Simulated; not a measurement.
All numbers below come from DFT PBE, scalar-relativistic, plane waves, PAW. The final run on the 24-atom cell used 420 eV, a Γ-centred 4×4×4 mesh, 0.02 eV smearing and no spin polarisation.

The zero of energy is the elements' standard structures at the same level (O₂ as a molecule); no fitted shifts are applied.

**Question.** Suggest a trial structure for a tetragonal semiconductor made of Li and O, with a gap near 2.5 eV, a formation energy near −1.56 eV/atom and a density near 0.78 g/cm³, in a cell of 24 atoms.

**Answer.** Li2O, space group P-4n2 (No. 118). Li on a site of symmetry 2 is surrounded by 2 O at 1.80 Å and 2 Li at 2.64 Å; around Li on a site of symmetry 1 lie 2 O at 1.78–1.79 Å and 4 Li at 2.73–2.88 Å; around Li on a second site of symmetry 2 lie 2 O at 1.78 Å and 2 Li at 2.64 Å; around O lie 4 Li at 1.78–1.80 Å.

```
Li O
1.0
     8.05158    0.00000    0.00000
     0.00000    8.05158    0.00000
     0.00000    0.00000    7.80308
Li O
16 8
Direct
  0.13787 0.36213 0.75000
  0.31554 0.64319 0.96172
  0.00000 0.50000 0.02186
  0.35681 0.31554 0.03828
  0.00000 0.50000 0.47814
  0.85681 0.18446 0.53828
  0.18446 0.14319 0.46172
  0.86213 0.63787 0.75000
  0.81554 0.85681 0.46172
  0.14319 0.81554 0.53828
  0.64319 0.68446 0.03828
  0.36213 0.86213 0.25000
  0.50000 0.00000 0.97814
  0.68446 0.35681 0.96172
  0.50000 0.00000 0.52186
  0.63787 0.13787 0.25000
  0.20394 0.45118 0.95043
  0.04882 0.29606 0.54957
  0.95118 0.70394 0.54957
  0.45118 0.79606 0.04957
  0.79606 0.54882 0.95043
  0.70394 0.04882 0.45043
  0.29606 0.95118 0.45043
  0.54882 0.20394 0.04957
```

| Property | Result |
| --- | --- |
| Volume per atom | 21.08 Å³ |
| Density | 0.78 g/cm³ |
| Formation energy | −1.563 eV/atom |
| Gap on the 4×4×4 mesh of the 24-atom cell | 2.47 eV |

The structure comes from a generated guess, relaxed at this level; another structure or a mixture of phases may lie lower. Other answers may fit too; this one was computed.

Kohn–Sham gaps at this level usually fall short of measured ones. A structure relaxed within its symmetry needn't be a true minimum. Another cell of Li2O relaxed alike, in Fd-3m, lies 39 meV/atom lower, so this cell isn't the stable form at this level.

Wall time of the runs, where recorded: PBE single point (24 atoms), 12 s; PBE cell relaxation (3 runs, 6 to 24 atoms), 7.2 s to 5 min each. They ran on one thread of Arm Neoverse V1. Launch command: `dft run input.yaml --threads 1 --pin off --max-ram 2560MiB --backend cpu --events-out ev --progress --plain --runs-dir out`. Each time covers all that its run computed. The hosts were shared with other jobs. The program was a development build.
